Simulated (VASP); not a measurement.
**MgSe in VASP 6.6.1, single-point calculation**

INCAR

```
ISMEAR = -1
LREAL = .FALSE.
ENCUT = 520
GGA = PE
LASPH = .TRUE.
IBRION = -1
SIGMA = 0.02
NSW = 0
NELM = 120
LCHARG = .FALSE.
PREC = Accurate
EDIFF = 1E-7
LWAVE = .FALSE.
NBANDS = 28
ISIF = 2
```

KPOINTS

```
KPOINTS created by Atomic Simulation Environment
0
Gamma
8 8 8
0 0 0
```

POSCAR

```
Mg Se
 1.0000000000000000
     0.0000000000000000    2.8545998267999999    2.8545998267999999
     2.8545998267999999    0.0000000000000000    2.8545998267999999
     2.8545998267999999    2.8545998267999999    0.0000000000000000
 Mg  Se
   1   1
Cartesian
  0.0000000000000000  0.0000000000000000  0.0000000000000000
  1.4272999134000000  1.4272999134000000  1.4272999134000000
```

The recommended PBE PAW datasets give the neutral cell 8 valence electrons.

Command

```
mpirun -np 1 vasp_std
```

OSZICAR

```
N       E                     dE             d eps       ncg     rms          rms(c)
DAV:   1     0.263370654409E+02    0.26337E+02   -0.27335E+03  1640   0.221E+02
DAV:   2    -0.632519946694E+01   -0.32662E+02   -0.30883E+02  2024   0.590E+01
DAV:   3    -0.767281906017E+01   -0.13476E+01   -0.13389E+01  2016   0.110E+01
DAV:   4    -0.767840322834E+01   -0.55842E-02   -0.55836E-02  1952   0.724E-01
DAV:   5    -0.767843417762E+01   -0.30949E-04   -0.30949E-04  1952   0.556E-02    0.316E+00
DAV:   6    -0.737421084540E+01    0.30422E+00   -0.33609E-01  1824   0.111E+00    0.197E+00
DAV:   7    -0.733661883008E+01    0.37592E-01   -0.17716E-01  1960   0.872E-01    0.107E+00
DAV:   8    -0.734148790075E+01   -0.48691E-02   -0.12561E-02  1776   0.248E-01    0.399E-01
DAV:   9    -0.734116452975E+01    0.32337E-03   -0.78654E-04  1820   0.585E-02    0.104E-01
DAV:  10    -0.734128182565E+01   -0.11730E-03   -0.10994E-04  1836   0.270E-02    0.130E-02
DAV:  11    -0.734128605703E+01   -0.42314E-05   -0.35679E-06  2012   0.426E-03    0.435E-03
DAV:  12    -0.734128716134E+01   -0.11043E-05   -0.10172E-06  1792   0.258E-03    0.534E-04
DAV:  13    -0.734128717609E+01   -0.14750E-07   -0.15209E-08  1912   0.374E-04
   1 F= -.73412872E+01 E0= -.73412872E+01  d E =-.245923E-12
```

From OUTCAR

```
k-points           NKPTS =     29   k-points in BZ     NKDIM =     29   number of bands    NBANDS=     28

   NELECT =       8.0000    total number of electrons

   dimension x,y,z NGX =    30 NGY =   30 NGZ =   30
   dimension x,y,z NGXF=    60 NGYF=   60 NGZF=   60

  energy-cutoff  :      520.00
  volume of cell :       46.52
      direct lattice vectors                 reciprocal lattice vectors
     0.000000000  2.854599827  2.854599827    -0.175155899  0.175155899  0.175155899
     2.854599827  0.000000000  2.854599827     0.175155899 -0.175155899  0.175155899
     2.854599827  2.854599827  0.000000000     0.175155899  0.175155899 -0.175155899

 k-points in reciprocal lattice and weights: KPOINTS created by Atomic Simulation Env
   0.00000000  0.00000000  0.00000000       0.002
   0.12500000  0.00000000  0.00000000       0.016
   0.25000000  0.00000000  0.00000000       0.016
   0.37500000  0.00000000  0.00000000       0.016
   0.50000000  0.00000000  0.00000000       0.008
   0.12500000  0.12500000  0.00000000       0.012
   0.25000000  0.12500000  0.00000000       0.047
   0.37500000  0.12500000  0.00000000       0.047
   ...

 E-fermi :   1.9217

 k-point     1 :       0.0000    0.0000    0.0000
  band No.  band energies     occupation
      1     -10.5935      2.00000
      2       1.4374      2.00000
      3       1.4374      2.00000
      4       1.4374      2.00000
      5       4.6369      0.00000
      6       8.8619      0.00000
      7       8.8619      0.00000
      8       8.8619      0.00000
      9      12.0246      0.00000
     10      12.0246      0.00000
     11      13.9435      0.00000
     12      14.5120      0.00000
     13      14.5120      0.00000
     14      14.5120      0.00000
     15      18.0112      0.00000
     16      26.7400      0.00000
     17      26.7400      0.00000
     18      26.7400      0.00000
     19      28.4695      0.00000
     20      28.4695      0.00000
     21      28.5587      0.00000
     22      28.5587      0.00000
     23      28.5587      0.00000
     24      30.2408      0.00000
     25      30.2408      0.00000
     26      30.2408      0.00000
     27      37.9789      0.00000
     28      38.5703      0.00000

 k-point     2 :       0.1250    0.0000    0.0000
  band No.  band energies     occupation
      1     -10.4998      2.00000
      2       0.5896      2.00000
      3       1.3685      2.00000
      4       1.3685      2.00000
      5       5.4041      0.00000
      6       8.7395      0.00000
      7       9.0589      0.00000
      8       9.0589      0.00000
      9      11.4361      0.00000
     10      11.4361      0.00000
     11      13.6179      0.00000
     12      15.0020      0.00000
     13      15.7434      0.00000
     14      15.7434      0.00000
     15      19.2443      0.00000
     16      24.4942      0.00000
     17      24.4942      0.00000
     18      24.6580      0.00000
     19      27.8059      0.00000
     20      27.8059      0.00000
     21      28.8940      0.00000
     22      28.8940      0.00000
     23      30.0857      0.00000
     24      30.4033      0.00000
     25      33.2912      0.00000
     26      33.2912      0.00000
     27      35.7551      0.00000
     28      37.4835      0.00000

 ...

  Total        2.5816758      2.5816758      2.5816758      0.0000000     -0.0000000      0.0000000
  in kB       88.9091754     88.9091754     88.9091754      0.0000000     -0.0000000      0.0000000
  external PRESSURE =      88.9091754 kB  Pullay stress =       0.0000000 kB

 POSITION                                       TOTAL-FORCE (eV/Angst)
 -----------------------------------------------------------------------------------
      0.00000      0.00000      0.00000        -0.000000     -0.000000     -0.000000
      1.42730      1.42730      1.42730         0.000000      0.000000      0.000000
 -----------------------------------------------------------------------------------
    total drift:                                0.000000      0.000000      0.000000

  FREE ENERGIE OF THE ION-ELECTRON SYSTEM (eV)
  ---------------------------------------------------
  free  energy   TOTEN  =        -7.3412871761 eV

  energy  without entropy=       -7.3412871761  energy(sigma->0) =       -7.34128718
```

It converged. Results: gap between bands v and c on the k mesh 3.20 eV; least direct gap on the k mesh 3.20 eV; pressure 8.9 GPa. Band v is the last that the valence electrons fill when counted band by band, and c is the next.

On sound settings PBE gives a gap of 3.20 eV on its mesh and a pressure of 8.9 GPa for the intended cell.

The run took about 24 s on one core of a shared host (Intel Xeon Platinum 8488C) and held 0.18 GiB at most.
